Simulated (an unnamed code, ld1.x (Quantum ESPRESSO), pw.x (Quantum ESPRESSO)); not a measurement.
**What a changed setting does to a pw.x run (fcc H)**

Potential: PAW, ld1.x (Quantum ESPRESSO) 7.5, PBEsol; core none, reference 1s1; waves: 1s (bound): rcut 1.35, rcutus 1.50 bohr; 1s channel at 0.85 Ry: rcut 1.35, rcutus 1.50 bohr; 2p channel at 0.05 Ry: rcut 1.15, rcutus 1.45 bohr; 2p channel at 1.8 Ry: rcut 1.15, rcutus 1.45 bohr; local part: all-electron potential smoothed inside 1.45 bohr (lloc = -2); core correction: none; augmentation: BESSEL, radius 1.25 bohr.

The reference run (k-mesh 18³, cutoffs 40/320 Ry, Fermi–Dirac 0.01 Ry, mixing_beta 0.4, conv_thr 1e-9, no spin) gives 0.86 GPa at 2.917 Å³/atom, where all-electron LAPW gives -0.10 GPa. This run, with its own iteration cap, changes degauss to 1e-05, a wrong or extreme entry chosen on purpose.

```
&control
  calculation='scf', prefix='x', pseudo_dir='./', outdir='./tmp', tstress=.true., disk_io='none'
/
&system
  ibrav=0, nat=1, ntyp=1, ecutwfc=40, ecutrho=320, nbnd=7,
  occupations='smearing', smearing='fd', degauss=1e-05
/
&electrons
  conv_thr=1e-09, mixing_beta=0.4, electron_maxstep=70
/
ATOMIC_SPECIES
H 1.0 H.UPF
CELL_PARAMETERS angstrom
  0.00000000 1.13405855 1.13405855
  1.13405855 0.00000000 1.13405855
  1.13405855 1.13405855 0.00000000
ATOMIC_POSITIONS crystal
H 0.0000 0.0000 0.0000
K_POINTS automatic
18 18 18 0 0 0
```

```bash
pw.x < H.scf.in > H.scf.out
```

**Question.** How does the run end?

**Answer.** It converges in 4 iterations; the free energy moves by +3.2 meV/atom and the pressure by -0.07 GPa. With next to no smearing the run approaches the zero-width result on this mesh, which converges more slowly with k-points.

```
Message from routine setup:
     using ibrav=0 with symmetry is DISCOURAGED, use correct ibrav instead
     lattice parameter (alat)  =       3.0307  a.u.
     unit-cell volume          =      19.6849 (a.u.)^3
     number of electrons       =         1.00
     number of Kohn-Sham states=            7
     kinetic-energy cutoff     =      40.0000  Ry
     charge density cutoff     =     320.0000  Ry
     scf convergence threshold =      1.0E-09
     Exchange-correlation= SLA  PW   PSX  PSC
     number of k points=   195  Fermi-Dirac smearing, width (Ry)=  0.0000
     iteration #  1     ecut=    40.00 Ry     beta= 0.40
     total energy              =      -1.07111495 Ry
     estimated scf accuracy    <       0.00000594 Ry
     iteration #  2     ecut=    40.00 Ry     beta= 0.40
     total energy              =      -1.07101341 Ry
     estimated scf accuracy    <       0.00000212 Ry
     iteration #  3     ecut=    40.00 Ry     beta= 0.40
     total energy              =      -1.07101403 Ry
     estimated scf accuracy    <          2.4E-09 Ry
     iteration #  4     ecut=    40.00 Ry     beta= 0.40
     the Fermi energy is     3.9434 ev
!    total energy              =      -1.07101402 Ry
     estimated scf accuracy    <          4.8E-10 Ry
     smearing contrib. (-TS)   =      -0.00000011 Ry
     convergence has been achieved in   4 iterations
          total   stress  (Ry/bohr**3)                   (kbar)     P=        7.90
     Message from routine punch:
     Nothing written, as per user request (disk_io='none')
```

The run took about 1.7 s on one core of a shared host (Neoverse-V1, 32 threads, 247 GiB, load 24).
